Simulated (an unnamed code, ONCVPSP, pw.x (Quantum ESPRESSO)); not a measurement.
## Equation-of-state test of one ONCV potential (Mg (Z = 12))

```
Element                 : magnesium (Mg)
Generator               : ONCVPSP 4.0.1
Type                    : optimised norm-conserving Vanderbilt (ONCV)
Functional              : PBE
Relativity              : scalar-relativistic
Frozen core             : [Ne]
Valence charge          : 2
Reference configuration : 3s2
Partial waves           : 3s: rc 2.20 bohr, ncon 4, nbas 9, qcut 3.7 1/bohr, 2 projectors, debl 3.4 Ha; p scattering state at 0.11 Ha: rc 1.80 bohr, ncon 4, nbas 9, qcut 4.6 1/bohr, 1 projector
Local potential         : polynomial inside 1.60 bohr (lpopt 5, dvloc0 3 Ha)
Core correction         : Teter function, fcfact 3.75, rcfact 1.5
```

Atomic tests: cutoffs needed: 4.0 Ha and 5.4 Ha (the cutoffs (Ha) at which the residual kinetic energy of the hardest occupied pseudo-wave falls to 1 and 0.1 mHa per electron) The cutoffs count occupied waves only; projector 1 of the p channel, the hardest unoccupied one, needs 10 Ha at the loose tolerance.; ghost test: no bound ghost flagged; no localised positive-energy state flagged; largest excitation error: -6.6 meV (all-electron minus pseudo) for 3s1, out of 4 test configurations.

Crystal test: fcc Mg in pw.x 7.5, no spin, 13³ k-points, Fermi–Dirac smearing 0.01 Ry, cutoffs 50/200 Ry. The reference is all-electron LAPW (unnamed code) with the same functional, mesh and smearing; V0 and B0 come from Birch–Murnaghan fits to the pressures at five volumes. Errors are pseudo minus all-electron; Δ is the rms difference of the E(V) curves that follow from these fits, minima aligned, over ±6 % about the mean V0. Mesh and smearing are coarse, so the numbers serve the comparison and aren't converged zero-temperature values; the lattice is a test structure that the element need not adopt.

All-electron: a0 = 4.524 Å (V0 = 23.15 Å³/atom), B0 = 35.0 GPa.

Task: How far does the potential miss the all-electron equation of state?

Result: mean pressure error (GPa): -0.28; a0 (Å): 4.513; a0 error (%): -0.26; B0 error (%): +7.2; Δ (meV/atom): 1.4.

| V (Å³/atom) | P all-electron (GPa) | P pseudo (GPa) |
| --- | --- | --- |
| 22.038 | 1.91 | 1.70 |
| 22.618 | 0.86 | 0.60 |
| 23.198 | -0.07 | -0.36 |
| 23.778 | -0.88 | -1.21 |
| 24.358 | -1.60 | -1.95 |

Task: At the middle volume, how do free energy and pressure move when the wave cutoff is lowered (ecutrho kept at four times it)?

Result:

| cutoff (Ry) | shift of F (meV/atom) | shift of P (GPa) |
| --- | --- | --- |
| 22 | +8.6 | -0.14 |
| 30 | +3.6 | +0.04 |
| 40 | +1.1 | -0.04 |

The run at the middle volume (84 k-points, 5 iterations) took about 8.1 s on one core of a shared host (AMD EPYC 7R43 64-Core Processor, 256 threads, 1004 GiB, load 193).
